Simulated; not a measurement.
This Cd3HgSe4 structure is the end of a relaxation. The cell was found from a structure generator's guess, not taken from experiment.

Theory: DFT PBE, scalar-relativistic, plane waves, PAW. Cutoff 420 eV, Γ-centred mesh, Gaussian smearing, no spin polarisation.

```
Cd Hg Se
1.0
     4.39483    0.00000    0.00000
    -2.19742    3.80604    0.00000
     0.00000    0.00000   14.34644
Cd Hg Se
3 1 4
Direct
  0.66667 0.33333 0.74986
  0.33333 0.66667 0.50084
  0.33333 0.66667 0.99848
  0.66667 0.33333 0.25067
  0.66667 0.33333 0.43972
  0.66667 0.33333 0.93738
  0.33333 0.66667 0.18630
  0.33333 0.66667 0.68848
```

Formation energies are uncorrected and refer to the elements' standard structures at the same level. The references include crystalline Hg.

**Question.** What space group does it have?

**Answer.** P3m1 (No. 156), with Cd and Hg ordered on wurtzite sites. Conventional cell: a = 4.395 Å, c = 14.346 Å. Cd on its first site has 4 Se at 2.69 Å; Cd on its second site is surrounded by 4 Se at 2.68–2.69 Å; Hg is surrounded by 4 Se at 2.70–2.71 Å; Se on its first site is surrounded by 3 Cd at 2.68 Å and 1 Hg at 2.71 Å; 4 more sites not described.

**Question.** What is its formation energy per atom?

**Answer.** −0.53 eV/atom. A negative formation energy is needed for stability but isn't enough: competing phases decide.

**Question.** Is it a metal?

**Answer.** It can't be told: by band count a gap of 0.04 eV opens on the 12×12×4 mesh, less than the smearing, so the run treats the cell as a metal.

The last run used a 12×12×4 mesh (in the run's order of axes) for its 8-atom cell and Gaussian smearing of 0.10 eV. Spin–orbit coupling, which can matter for Hg, is left out. The reference form of Se is held partly by dispersion forces, which this level lacks. Symmetry constrained the relaxation, so the result can be a saddle point.

Wall-clock times with 8 atoms in the input, where recorded: PBE single point, 15 s; PBE cell relaxation (2 runs), 92 s to 9.4 min each. They ran on one thread of Arm Neoverse V2. Launch command: `dft run input.yaml --threads 1 --pin off --max-ram 2560MiB --backend cpu --events-out ev --progress --plain --runs-dir out`. This isn't a like-for-like benchmark. The hosts were shared with other jobs. The program was a development build.
